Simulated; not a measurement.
Suppose Hf₇Cl takes space group P4/mmm (No. 123), with Hf on 2e, 4j and 1d; Cl on 1b.

These are results of DFT PBE, scalar-relativistic, plane waves, PAW, not measurements. Cutoff 420 eV, Γ-centred mesh, Gaussian smearing, no spin polarisation.

The zero of energy is the elements' standard structures at the same level (Cl₂ as a molecule); no fitted shifts are applied.

Q: Which cell and coordinates does it relax to?

A:

Space group P4/mmm (No. 123). a = 6.481 Å, b = 6.481 Å, c = 4.235 Å, α = 90.00°, β = 90.00°, γ = 90.00°
```
atom  site  symmetry       x       y       z
  Hf    2e      mmm. 0.0000  0.5000  0.5000
  Hf    4j      m.2m  0.7430  0.7430  0.0000
  Hf    1d     4/mmm  0.5000  0.5000  0.5000
  Cl    1b     4/mmm  0.0000  0.0000  0.5000
```

Hf on a site of symmetry mmm is surrounded by 10 Hf at 3.12–3.24 Å and 2 Cl at 3.24 Å; Hf on a site of symmetry m2m is surrounded by 10 Hf at 3.07–3.33 Å and 2 Cl at 3.17 Å; Hf on a site of symmetry 4/mmm has 12 Hf at 3.07–3.24 Å; Cl is surrounded by 12 Hf at 3.17–3.24 Å. Another local minimum with the same sites may exist.

Q: And its energy and gap?

A: The energy over the elements is +0.11 eV/atom and the gap on the 6×6×8 mesh of the 8-atom cell is 0 eV (a metal). The separate elements lie lower, so it is unstable against them.

The last run used Gaussian smearing of 0.10 eV. These runs have no spin–orbit coupling, which can matter for Hf. The cell is a metal run without spin; a magnetic state may lie lower. Symmetry constrained the relaxation, so the result can be a saddle point. Another cell of the same search, in P-6m2, lies 273 meV/atom lower, so this cell isn't the stable form at this level.

Timing: 3 of the runs behind this (PBE cell relaxation; inputs of 8 atoms) took 37 s to 2.1 min of wall time each, on one thread of AMD EPYC 9R45 (Zen 5). Launch command: `dft run input.yaml --threads 1 --pin off --max-ram 2560MiB --backend cpu --events-out ev --progress --plain --runs-dir out`. The hosts were shared, so the times are rough. The program was a development build.
